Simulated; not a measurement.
## F started in the widest void in bixbyite In2O3, 81 atoms, charge −1 (first site at 0.612, 0.613, 0.620 in fractions of the cell)

All numbers come from an electronic-structure code (PAW, plane waves, no spin–orbit coupling) at the single k point (¼, ¼, ¼) without its symmetry partners. The atoms were relaxed with PBEsol in a fixed cell; other functionals are single points on those atoms unless said otherwise. The valence top and gap of the host come from its small cell on a dense mesh, with the band extrema sought between the mesh points, lined up by the mean potential, PBEsol gap 1.04 eV, HSE06 gap 2.59 eV. The charge correction uses an assumed dielectric constant of 9.

Relaxed structure:

```
In O F
1.0
    10.16144    0.00000    0.00000
     0.00000   10.16144    0.00000
     0.00000    0.00000   10.16144
In O F
32 48 1
Direct
  0.25174 0.25148 0.25179
  0.46657 0.99905 0.25229
  0.03194 0.00045 0.74887
  0.25214 0.46631 0.99928
  0.74877 0.03173 0.00070
  0.99928 0.25197 0.46660
  0.00068 0.74857 0.03206
  0.03402 0.50009 0.25021
  0.25015 0.03374 0.50041
  0.50036 0.25002 0.03401
  0.53655 0.50106 0.24808
  0.75073 0.53349 0.00006
  0.25019 0.96728 0.00117
  0.50132 0.24776 0.53661
  0.53371 0.99979 0.75078
  0.96746 0.00084 0.25022
  0.75018 0.25079 0.25201
  0.74440 0.46829 0.50419
  0.24809 0.53628 0.50135
  0.00007 0.75051 0.53378
  0.00111 0.24992 0.96756
  0.25194 0.74992 0.25106
  0.50413 0.74415 0.46851
  0.25097 0.25171 0.75014
  0.46850 0.50392 0.74434
  0.74247 0.74229 0.74253
  0.24585 0.75172 0.75195
  0.75196 0.75166 0.24586
  0.75188 0.24562 0.75201
  0.96580 0.49940 0.75022
  0.75018 0.96564 0.49967
  0.49955 0.74993 0.96590
  0.39062 0.15471 0.38360
  0.60964 0.34570 0.38483
  0.10976 0.15642 0.61821
  0.38351 0.39043 0.15505
  0.38478 0.60940 0.34594
  0.61822 0.10960 0.15675
  0.15510 0.38323 0.39071
  0.34601 0.38453 0.60972
  0.15673 0.61800 0.10983
  0.11157 0.34566 0.11877
  0.11868 0.11137 0.34587
  0.34582 0.11851 0.11168
  0.61032 0.65636 0.11527
  0.39012 0.84625 0.11846
  0.84776 0.88254 0.10847
  0.65563 0.38083 0.11023
  0.88278 0.10825 0.84790
  0.65663 0.11507 0.61044
  0.84638 0.11818 0.39018
  0.38102 0.10982 0.65563
  0.88859 0.34534 0.61863
  0.88998 0.15426 0.11847
  0.88257 0.39028 0.34613
  0.88528 0.60978 0.15108
  0.10838 0.84756 0.88283
  0.11534 0.61007 0.65669
  0.11829 0.38982 0.84649
  0.11007 0.65527 0.38110
  0.61866 0.88828 0.34554
  0.11835 0.88961 0.15461
  0.34595 0.88227 0.39056
  0.15097 0.88504 0.61008
  0.34549 0.61830 0.88857
  0.39055 0.34587 0.88250
  0.60988 0.15076 0.88530
  0.15457 0.11814 0.88998
  0.88850 0.65457 0.87979
  0.87969 0.88823 0.65490
  0.65482 0.87949 0.88848
  0.60669 0.85327 0.61692
  0.37204 0.66453 0.61510
  0.89178 0.84715 0.38085
  0.61695 0.60657 0.85336
  0.61524 0.37188 0.66468
  0.38078 0.89151 0.84742
  0.85344 0.61675 0.60679
  0.66472 0.61488 0.37211
  0.84731 0.38051 0.89191
  0.60340 0.60324 0.60350
```

Chemical potentials μ are those of reference phases of the elements at zero temperature by the same functional (the usual solids, diamond for C, grey Sn, and the molecules H2, N2, O2, F2, Cl2, Br2 and S8).

```
functional  E(defect) − E(host) − Σ nμ + q·E_VBM (eV)  monopole (eV)  alignment (eV)  formation energy at E_F = VBM (eV)  moment (μB)            wall time, shared host
    PBEsol                                      -0.02           0.22           -0.07                                0.13  0 (no spin)  5 s on NVIDIA GB200 (relaxation)
     HSE06                                       0.93           0.22           -0.06                                1.09  0 (no spin)              27 s on NVIDIA GB200
```

Problem. How does the monopole term follow by hand for this cubic cell?

Solution. q²·α·e²/(4πε₀)/(2εL) with the Madelung constant α = 2.837 and e²/4πε₀ = 14.40 eV·Å: 1 × 2.837 × 14.40 / (2 × 9 × 10.161) = 0.22 eV.

HSE06 one-electron levels near the gap (the ten most localised at most), from the host's valence top, not corrected for the charge's images:

```
level (eV)  spin  filling  atoms sharing it  element of the atom with most weight
     -0.19  both     2.00              44.4                                spread
     -0.16  both     2.00              41.4                                spread
     -0.15  both     2.00              37.4                                spread
     -0.15  both     2.00              49.5                                spread
     -0.12  both     2.00              40.4                                spread
     -0.06  both     2.00              30.4                                spread
     -0.04  both     2.00              41.7                                spread
      0.05  both     2.00              37.9                                spread
      0.06  both     2.00              32.2                                spread
      0.12  both     2.00              17.5                                     O
```

All elements are taken at their own reference at once; growth conditions shift these energies, within the limits that competing phases set.

One k point and a cell of this size can leave errors of several tenths of an eV in such numbers.
